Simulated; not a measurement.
## LiTaO₃: Electric field gradients

The cell is a structure deposited in the COD, its atoms then relaxed with PBE in this cell.

Space group R3c:H (No. 161); a = 5.1533, c = 13.7806 Å, γ = 120.00°.

```
site  Wyckoff  site symmetry       x       y       z
  Li       6a             3.  0.0000  0.0000  0.7129
  Ta       6a             3.  0.0000  0.0000  0.9949
   O      18b              1  0.6770  0.7119  0.5922
```

One atom of each set is listed; the run and its k-mesh use a cell of 10 atoms with edges of 5.47, 5.47, 5.47 Å.

Method: Kohn–Sham DFT, PBE, plane waves and PAW, with spin–orbit coupling, 420 eV cutoff, Γ-centred 7×7×7 k-points, Fermi–Dirac smearing 0.02 eV.

Conventions: |V_zz| ≥ |V_yy| ≥ |V_xx|, η = (V_xx − V_yy)/V_zz, C_Q = eQV_zz/h. ν_Q = 3|C_Q|/[2I(2I − 1)].

Li-6: I = 1, Q = -0.8080 mb; Ta-181: I = 7/2, Q = 3170 mb; ¹⁷O: I = 5/2, Q = -25.58 mb. Nuclear quadrupole moments: year-2017 set (Pyykkö).

```tsv
site	atoms	first shell	C_Q (MHz)	η	ν_Q (MHz)
Li	2	6 O at 2.03–2.30 Å	-0.002	0.00	0.003
Ta	2	6 O at 1.92–2.07 Å	348	0.00	24.9
O	6	2 Ta at 1.92–2.07 Å, 2 Li at 2.03–2.30 Å; also 1 Li at 3.29 Å	-1.29	0.72	0.193
```

An axis of threefold or higher order runs through Li and Ta, so V_zz lies along it and η is zero.

With these PAW files V_zz is typically within 2 to 3 % of all-electron values, but misses above 10 % occur on Li, Ta.

Hardware: 4 threads of Intel Xeon 6975P-C (Granite Rapids) (x86_64; 16 cores open to the job, memory cap 8.0 GiB, no GPU), a shared host with a load of 0.4 a core. Wall time 24 s, CPU time 91 s, peak memory 1.5 GiB.
